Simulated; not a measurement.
# RbInP2O7: the cost of one run

Program: an electronic-structure code. Level of theory: DFT, PBE, plane-wave PAW, default files, scalar-relativistic, as far as a step names no other. These are calculated values, not measurements.

2 further runs of the same task are left out: 2 that didn't finish.

### Step 1. The structure to begin with

The structure is monoclinic, space group P2_1/c (No. 14). Conventional cell: a = 7.552 Å, b = 10.420 Å, c = 8.503 Å, α = 90.00°, β = 105.43°, γ = 90.00°. Around Rb (site symmetry 1) lie 9 O at 2.83 to 3.31 Å. In (site symmetry 1) has 6 O at 2.11 to 2.17 Å as nearest neighbours. P (site symmetry 1) has 4 O at 1.50 to 1.63 Å as nearest neighbours. P (site symmetry 1) is surrounded by 4 O at 1.52 to 1.63 Å. Around O (site symmetry 1) lie 1 P at 1.54 Å and 1 In at 2.17 Å. Around O (site symmetry 1) lie 2 P at 1.63 Å. O (site symmetry 1) is surrounded by 1 P at 1.54 Å and 1 In at 2.15 Å. Only part of the 11 independent sites is listed.

Coordinates:

```
Rb In P O
1.0
     7.55230    0.00000    0.00000
     0.00000   10.42010    0.00000
    -2.26264    0.00000    8.19602
Rb In P O
4 4 8 28
Direct
  0.31514 0.18726 0.45023
  0.68486 0.68726 0.04977
  0.68486 0.81274 0.54977
  0.31514 0.31274 0.95023
  0.73503 0.09842 0.25917
  0.26497 0.59842 0.24083
  0.26497 0.90158 0.74083
  0.73503 0.40158 0.75917
  0.63493 0.09610 0.82628
  0.36507 0.59610 0.67372
  0.36507 0.90390 0.17372
  0.63493 0.40390 0.32628
  0.94274 0.13840 0.69076
  0.05726 0.63840 0.80924
  0.05726 0.86160 0.30924
  0.94274 0.36160 0.19076
  0.51616 0.99287 0.71885
  0.48384 0.49287 0.78115
  0.48384 0.00713 0.28115
  0.51616 0.50713 0.21885
  0.84551 0.06938 0.81879
  0.15449 0.56938 0.68121
  0.15449 0.93062 0.18121
  0.84551 0.43062 0.31879
  0.95686 0.28277 0.72897
  0.04314 0.78277 0.77103
  0.04314 0.71723 0.27103
  0.95686 0.21723 0.22897
  0.57601 0.22922 0.75254
  0.42399 0.72922 0.74746
  0.42399 0.77078 0.24746
  0.57601 0.27078 0.25254
  0.13961 0.08621 0.73318
  0.86039 0.58621 0.76682
  0.86039 0.91379 0.26682
  0.13961 0.41379 0.23318
  0.82470 0.10141 0.52239
  0.17530 0.60141 0.97761
  0.17530 0.89859 0.47761
  0.82470 0.39859 0.02239
  0.63556 0.08820 0.00303
  0.36444 0.58820 0.49697
  0.36444 0.91180 0.99697
  0.63556 0.41180 0.50303
```

The earlier run gave: gap on the mesh 4.02 eV, largest force 0.015 eV/Å, pressure 2.7 GPa.

The printed gradients, by site:

| site | atoms | first shell | V_zz (10²¹ V/m²) | η | C_Q (MHz) |
| --- | --- | --- | --- | --- | --- |
| Rb | 1, 2, 3, 4 | 10 O at 2.83–3.52 Å; also 2 O at 3.84–4.01 Å | -3.61 | 0.07 | -11.6 (⁸⁷Rb) |
| In | 5, 6, 7, 8 | 6 O at 2.11–2.17 Å | -2.62 | 0.23 | -48.9 (¹¹⁵In) |
| P9 | 9, 10, 11, 12 | 4 O at 1.50–1.63 Å | 4.84 | 0.15 | – |
| P13 | 13, 14, 15, 16 | 4 O at 1.52–1.63 Å | 4.71 | 0.11 | – |
| O17 | 17, 18, 19, 20 | 1 P at 1.54 Å, 1 In at 2.17 Å, angle 130°; also 2 Rb at 2.86–3.13 Å | 9.73 | 0.40 | -6.02 (¹⁷O) |
| O21 | 21, 22, 23, 24 | 2 P at 1.63 Å, angle 125° | 12.72 | 0.57 | -7.87 (¹⁷O) |
| O25 | 25, 26, 27, 28 | 1 P at 1.54 Å, 1 In at 2.15 Å, angle 125°; also 1 Rb at 2.87 Å | 9.67 | 0.46 | -5.98 (¹⁷O) |
| O29 | 29, 30, 31, 32 | 1 P at 1.54 Å, 1 In at 2.15 Å, angle 130°; also 2 Rb at 2.83–3.04 Å | 9.25 | 0.47 | -5.72 (¹⁷O) |
| O33 | 33, 34, 35, 36 | 1 P at 1.53 Å, 1 In at 2.14 Å, angle 136°; also 2 Rb at 3.07–3.22 Å | 9.94 | 0.36 | -6.15 (¹⁷O) |
| O37 | 37, 38, 39, 40 | 1 P at 1.52 Å, 1 In at 2.16 Å, angle 157°; also 1 Rb at 3.22 Å | 10.92 | 0.11 | -6.76 (¹⁷O) |
| O41 | 41, 42, 43, 44 | 1 P at 1.50 Å, 1 In at 2.11 Å, angle 159°; also 1 Rb at 3.31 Å | 11.13 | 0.20 | -6.88 (¹⁷O) |

C_Q = eQV_zz/h, which is 24.18 MHz for Q = 1 b and V_zz = 10²¹ V/m²; η = (V_xx − V_yy)/V_zz. Quadrupole moments are those of Pyykkö's year-2017 table. A dash under C_Q marks elements without a common quadrupolar isotope.

### Step 2. A check on settings: basis.ecutwfc = 550 eV, accuracy = high, scf.occupations.width = 0.025

The input, input.yaml:

```yaml
crystal:
  lattice:
    - [7.5523, 0.0, 0.0]
    - [0.0, 10.4201, 0.0]
    - [-2.2626383858, 0.0, 8.1960157574]
  atoms:
    - { symbol: Rb, position: [0.3151444139, 0.1872570539, 0.4502341359] }
    - { symbol: Rb, position: [0.6848555861, 0.6872570539, 0.0497658641] }
    - { symbol: Rb, position: [0.6848555861, 0.8127429461, 0.5497658641] }
    - { symbol: Rb, position: [0.3151444139, 0.3127429461, 0.9502341359] }
    - { symbol: In, position: [0.7350300834, 0.0984215091, 0.2591725547] }
    - { symbol: In, position: [0.2649699166, 0.5984215091, 0.2408274453] }
    - { symbol: In, position: [0.2649699166, 0.9015784909, 0.7408274453] }
    - { symbol: In, position: [0.7350300834, 0.4015784909, 0.7591725547] }
    - { symbol: P, position: [0.6349331623, 0.0960969445, 0.8262751391] }
    - { symbol: P, position: [0.3650668377, 0.5960969445, 0.6737248609] }
    - { symbol: P, position: [0.3650668377, 0.9039030555, 0.1737248609] }
    - { symbol: P, position: [0.6349331623, 0.4039030555, 0.3262751391] }
    - { symbol: P, position: [0.9427426714, 0.1383961163, 0.6907558274] }
    - { symbol: P, position: [0.0572573286, 0.6383961163, 0.8092441726] }
    - { symbol: P, position: [0.0572573286, 0.8616038837, 0.3092441726] }
    - { symbol: P, position: [0.9427426714, 0.3616038837, 0.1907558274] }
    - { symbol: O, position: [0.5161569975, 0.9928737455, 0.7188511287] }
    - { symbol: O, position: [0.4838430025, 0.4928737455, 0.7811488713] }
    - { symbol: O, position: [0.4838430025, 0.0071262545, 0.2811488713] }
    - { symbol: O, position: [0.5161569975, 0.5071262545, 0.2188511287] }
    - { symbol: O, position: [0.8455130155, 0.0693832096, 0.8187891843] }
    - { symbol: O, position: [0.1544869845, 0.5693832096, 0.6812108157] }
    - { symbol: O, position: [0.1544869845, 0.9306167904, 0.1812108157] }
    - { symbol: O, position: [0.8455130155, 0.4306167904, 0.3187891843] }
    - { symbol: O, position: [0.9568560989, 0.2827713021, 0.728967069] }
    - { symbol: O, position: [0.0431439011, 0.7827713021, 0.771032931] }
    - { symbol: O, position: [0.0431439011, 0.7172286979, 0.271032931] }
    - { symbol: O, position: [0.9568560989, 0.2172286979, 0.228967069] }
    - { symbol: O, position: [0.5760144344, 0.2292200554, 0.7525359969] }
    - { symbol: O, position: [0.4239855656, 0.7292200554, 0.7474640031] }
    - { symbol: O, position: [0.4239855656, 0.7707799446, 0.2474640031] }
    - { symbol: O, position: [0.5760144344, 0.2707799446, 0.2525359969] }
    - { symbol: O, position: [0.1396072553, 0.0862066704, 0.7331755902] }
    - { symbol: O, position: [0.8603927447, 0.5862066704, 0.7668244098] }
    - { symbol: O, position: [0.8603927447, 0.9137933296, 0.2668244098] }
    - { symbol: O, position: [0.1396072553, 0.4137933296, 0.2331755902] }
    - { symbol: O, position: [0.8247037014, 0.1014063552, 0.522388429] }
    - { symbol: O, position: [0.1752962986, 0.6014063552, 0.977611571] }
    - { symbol: O, position: [0.1752962986, 0.8985936448, 0.477611571] }
    - { symbol: O, position: [0.8247037014, 0.3985936448, 0.022388429] }
    - { symbol: O, position: [0.6355606669, 0.0881965619, 0.0030318398] }
    - { symbol: O, position: [0.3644393331, 0.5881965619, 0.4969681602] }
    - { symbol: O, position: [0.3644393331, 0.9118034381, 0.9969681602] }
    - { symbol: O, position: [0.6355606669, 0.4118034381, 0.5030318398] }
kpoints:
  mp_grid: { grid: [3, 2, 3] }
scf:
  occupations: { method: fermi_dirac, width: 0.025 }
hamiltonian:
  xc: pbe
  pseudopotentials: { kind: paw }
output:
  forces: true
  stress: true
  populations: true
  efg:
    quadrupole_moments_barn: { Rb: 0.1335, In: 0.772, O: -0.02558 }
    contact_densities: true
  write_density: true
  write_potential: true
  elf: true
  volumetric_format: npy
basis:
  ecutwfc: "550 eV"
accuracy: high
```

On the command line:

```console
dft run input.yaml --threads 4 --pin off --max-ram 8192MiB --backend cpu --events-out ev --progress --plain --runs-dir out
```

**Question.** How long does this run take on 4 threads of Arm Neoverse V1, shared host, and how much memory does it need?

About 95 s, with a peak of 4.4 GiB.
